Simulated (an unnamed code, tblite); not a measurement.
MgCdTe2: GFN2-xTB, run from Python

These are simulated results from tblite 0.8.0, not measurements. The cell was built from a prototype and was relaxed with r2SCAN in plane waves (unnamed code). It may be hypothetical. All runs are without spin polarisation.

It is tetragonal, I-42d (No. 122); a = 6.506 Å, c = 13.041 Å in the conventional setting, 34.50 Å³ an atom. Around Mg lie 4 Te at 2.80 Å; around Te lie 2 Mg at 2.80 Å and 2 Cd at 2.84 Å; around Cd lie 4 Te at 2.84 Å.

tblite solves periodic systems at the zone centre alone, so the script builds a cluster of 2×2×1 conventional cells (64 atoms), which folds in a coarse mesh of k points.

run.py reads:

```python
import json
from ase import Atoms
from ase.build import make_supercell
from ase.units import Bohr, GPa, Hartree
from tblite.interface import Calculator

atoms = Atoms(['Mg', 'Te', 'Mg', 'Te', 'Cd', 'Te', 'Cd', 'Te'],
              cell=[[-3.25285403, 3.25285403, 6.52047173], [3.25285403, -3.25285403, 6.52047173], [3.25285403, 3.25285403, -6.52047173]],
              scaled_positions=[[0.0, 0.0, 0.0], [0.375, 0.368928667, 0.493928667], [0.75, 0.25, 0.5], [0.118928667, 0.625, -0.006071333], [0.5, 0.5, 0.0], [0.875, 0.881071333, 0.506071333], [0.25, 0.75, 0.5], [0.631071333, 0.125, 0.006071333]],
              pbc=True)
cluster = make_supercell(atoms, [[0, 2, 2], [2, 0, 2], [1, 1, 0]])
calc = Calculator('GFN2-xTB', cluster.numbers, cluster.positions / Bohr, lattice=cluster.cell[:] / Bohr, periodic=cluster.pbc)
calc.set('temperature', 0.02 / Hartree)
calc.set('max-iter', 150)
res = calc.singlepoint()
levels = res.get('orbital-energies') * Hartree
nv = round(res.get('orbital-occupations').sum() / 2)
cells = len(cluster) // len(atoms)
out = {'energy_per_cell': res.get('energy') * Hartree / cells, 'homo': levels[nv - 1], 'lumo': levels[nv],
       'stress': (-res.get('virial') * Hartree / cluster.get_volume() / GPa).tolist(), 'charges': res.get('charges')[:len(atoms)].tolist(), 'electrons': 2 * nv / cells}
json.dump(out, open('results.json', 'w'))
for key, value in out.items():
    print(key, value)
```

Command: `python run.py`.

Output:

```
------------------------------------------------------------
  cycle        total energy    energy error   density error
------------------------------------------------------------
      1     -108.1795365666  -1.0845723E+02   4.6016457E-01
      2     -92.35626099649   1.5823276E+01   4.0386149E-01
      3     -99.91837071006  -7.5621097E+00   4.4124730E-01
      4     -116.4139598175  -1.6495589E+01   1.5515801E-01
      5     -119.6161642672  -3.2022044E+00   8.6929869E-02
      6     -119.9361711952  -3.2000693E-01   9.3794148E-02
      7     -120.1198286878  -1.8365749E-01   9.1274174E-02
      8     -120.2494342292  -1.2960554E-01   5.1944062E-02
      9     -120.3582592013  -1.0882497E-01   3.6167594E-02
     10     -120.4223702973  -6.4111096E-02   2.5662028E-02
     11     -120.4824672704  -6.0096973E-02   5.9876851E-03
     12     -120.4847641346  -2.2968642E-03   1.8565630E-03
     13     -120.4847802639  -1.6129262E-05   1.3326567E-03
     14     -120.4847924906  -1.2226747E-05   8.8798258E-04
     15     -120.4848034185  -1.0927871E-05   1.9534998E-04
     16     -120.4848036442  -2.2568207E-07   1.8202327E-04
     17     -120.4848043132  -6.6905206E-07   1.4483177E-04
     18     -120.4848053609  -1.0476316E-06   8.7021729E-05
     19     -120.4848061746  -8.1372325E-07   8.3795812E-06
------------------------------------------------------------

energy_per_cell -409.81982136098765
homo -9.551075428126605
lumo -7.8445039346121455
stress [[0.4811521133120104, -1.8782545387311918e-07, 1.913037218291683e-06], [-1.8782545383449644e-07, 0.48115165324567044, 1.0144261592749984e-07], [1.9130372181957153e-06, 1.0144261619611605e-07, 0.570113902832567]]
charges [0.375538429115119, -0.11548210925796962, 0.37555390113639614, -0.11549052875217619, -0.14456564515513448, -0.11550207941373741, -0.14457575670894163, -0.115502996367883]
electrons 32.0
```

The cycle table is in hartree for the whole cluster, and the lines after it are in eV (the energy for one cell). The printed stress is in GPa and positive in compression, and the pressure is its mean diagonal.

GFN2-xTB gives a gap of 1.71 eV. On the same cell, plane-wave PBE (unnamed code, 6×6×6 k points and the special points) gives a gap of 1.54 eV and r2SCAN a gap of 2.10 eV; on shared hosts these took about 74 and 150 core-seconds on the 8-atom cell. Spin-orbit coupling, left out in all these runs, can cut or reorder the gap by tenths of an eV, up to about 1 eV with Pb or Bi. xTB was fitted to molecules, so gaps, charges and pressures of solids can be far off, and the gap also depends on the size of the cluster.

The same script was run on cells scaled at fixed shape and fractional coordinates:

```
volume (Å³/atom)  energy (meV/atom)  pressure (GPa, positive in compression)  gap (eV)
           30.36               86.5                                     6.96      3.15
           32.43               22.9                                     3.12      2.32
           34.50                0.0                                     0.51      1.71
           36.57                5.3                                    -1.26      1.24
           38.64               30.2                                    -2.52      0.88
```

A Birch-Murnaghan fit puts the minimum at 35.05 Å³/atom, 1.6 % above the given cell, with a bulk modulus of 33.2 GPa at fixed shape.

xTB was fitted mostly to molecules, and a small cluster samples few k points, so gaps, pressures and kinks along a curve can be far from a solid's.

Spin-orbit coupling is left out, which matters wherever the heavy atoms make up the band edges.
